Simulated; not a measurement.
Method: DFT PBE, scalar-relativistic, plane waves, PAW. All cells share a 420 eV cutoff and Γ-centred k meshes spaced at most about 0.3 Å⁻¹ (about 0.25 or finer for metals, 2π included). No spin polarisation in the final relaxations.

Temperature and zero-point effects are left out.

Compare these two cells of Sc₃Ta, each relaxed at this level.

A.

```yaml
crystal:
  lattice:
    - [5.06911, 0.00000, 0.00000]
    - [-2.53456, 4.38998, 0.00000]
    - [0.00000, 0.00000, 5.14412]
  atoms:
    - { symbol: Sc, position: [0.00000, 0.00000, 0.00000] }
    - { symbol: Sc, position: [0.33333, 0.66667, 0.50000] }
    - { symbol: Sc, position: [0.66667, 0.33333, 0.50000] }
    - { symbol: Ta, position: [0.00000, 0.00000, 0.50000] }
```

B.

```yaml
crystal:
  lattice:
    - [5.25814, 0.00000, 0.00000]
    - [0.00000, 5.25814, 0.00000]
    - [0.00000, 0.00000, 5.25814]
  atoms:
    - { symbol: Sc, position: [0.50000, 0.00000, 0.00000] }
    - { symbol: Sc, position: [0.00000, 0.50000, 0.00000] }
    - { symbol: Sc, position: [0.00000, 0.00000, 0.50000] }
    - { symbol: Ta, position: [0.00000, 0.00000, 0.00000] }
```

Question: Which would you expect to be lower, and how large is the difference?

Answer: A is lower, by 0.36 eV/atom. A has the Li3N type, space group P6/mmm (No. 191), 28.6 Å³/atom and no gap on its mesh; B has the ReO3 type, space group Pm-3m (No. 221), 36.3 Å³/atom and a gap of 0.05 eV. Counting all near atoms (those within 1.25 times the shortest distance at each site; a plus sign parts nearer from farther groups; a slash parts the counts of unlike sites), A has Sc 2/6, Ta 2+6 and B has Sc 2, Ta 6. The denser one is the lower, and pressure would at first widen the difference. Even the lower one lies +0.80 eV/atom against the reference forms of the elements (uncorrected), so neither is stable at this level. Both come from invented guesses. A third cell relaxed alike, in P6_3/mmc, lies 0.67 eV/atom below the lower of the two.

Spin–orbit coupling, which can matter for Ta, is left out. Cells relaxed within their symmetry can be saddle points.

Timing: 3 of the runs behind this (PBE cell relaxation; inputs of 4 to 8 atoms) took 54 to 98 s of wall time each, on one thread of Intel Xeon at 2.7 GHz. Launch command: `dft run input.yaml --threads 1 --pin off --max-ram 2560MiB --backend cpu --events-out ev --progress --plain --runs-dir out`. The hosts were shared, so the times are rough. The program was a development build.
